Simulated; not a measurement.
Method: DFT PBE, scalar-relativistic, plane waves, PAW. All cells share a 420 eV cutoff and Γ-centred k meshes spaced at most about 0.3 Å⁻¹ (about 0.25 or finer for metals, 2π included). No spin polarisation.

Temperature and zero-point effects are left out.

Two relaxed structures of La2TaF2:

1.

```cif
data_structure
_symmetry_space_group_name_H-M 'I4/mmm'
_symmetry_Int_Tables_number 139
_cell_length_a 3.6855
_cell_length_b 3.6855
_cell_length_c 15.8153
_cell_angle_alpha 90.000
_cell_angle_beta 90.000
_cell_angle_gamma 90.000
_cell_volume 214.82
loop_
_atom_site_label
_atom_site_type_symbol
_atom_site_symmetry_multiplicity
_atom_site_Wyckoff_symbol
_atom_site_fract_x
_atom_site_fract_y
_atom_site_fract_z
_atom_site_occupancy
La1 La 4 e 0.50000 0.50000 0.13913 1
Ta1 Ta 2 a 0.00000 0.00000 0.00000 1
F1 F 4 d 0.50000 0.00000 0.25000 1
```

2.

```cif
data_structure
_symmetry_space_group_name_H-M 'P4/nmm:1'
_symmetry_Int_Tables_number 129
_cell_length_a 3.9577
_cell_length_b 3.9577
_cell_length_c 15.1567
_cell_angle_alpha 90.000
_cell_angle_beta 90.000
_cell_angle_gamma 90.000
_cell_volume 237.41
loop_
_atom_site_label
_atom_site_type_symbol
_atom_site_symmetry_multiplicity
_atom_site_Wyckoff_symbol
_atom_site_fract_x
_atom_site_fract_y
_atom_site_fract_z
_atom_site_occupancy
La1 La 2 c 0.50000 0.00000 0.39487 1
La2 La 2 c 0.00000 0.50000 0.17656 1
Ta1 Ta 2 a 0.50000 0.50000 0.00000 1
F1 F 4 f 0.50000 0.50000 0.29259 1
```

**Question.** Which would you expect to be lower, and how large is the difference?

**Answer.** Cell 2 is lower, by 119 meV/atom. Cell 1 has space group I4/mmm (No. 139), 21.5 Å³/atom and no gap on its mesh; cell 2 has space group P4/nmm (No. 129), 23.7 Å³/atom and no gap. Counting F atoms around La and Ta (those within 1.25 times the shortest such distance or 1.15 times the sum of covalent radii, 1.27 where that leaves under three; a plus sign parts nearer from farther groups; the shortest distance is added where it exceeds 1.18 times the sum of covalent radii), cell 1 has La 4, Ta 8 from 4.4 Å and cell 2 has La 4, Ta 2+8 from 4.4 Å. The lower one is the more open, so pressure narrows the difference. In cell 1, around La lie 4 F at 2.54 Å and 4 Ta at 3.41 Å; Ta has 8 La at 3.41 Å and 4 Ta at 3.69 Å; F has 4 La at 2.54 Å and 4 F at 2.61 Å. In cell 2, La on its first site is surrounded by 4 F at 2.51 Å; Ta is surrounded by 4 Ta at 2.80 Å and 4 La at 3.33 Å; around F lie 4 La at 2.51–2.65 Å and 4 F at 2.80 Å; 1 more site not described. Both come from invented guesses.

Spin–orbit coupling, which can matter for Ta, is left out. In I4/mmm an odd number of electrons in the primitive cell allows no gap without spin; a larger cell or a magnetic state could open one. A magnetic state wasn't ruled out in cells without spin, among them I4/mmm. Cells relaxed within their symmetry can be saddle points.
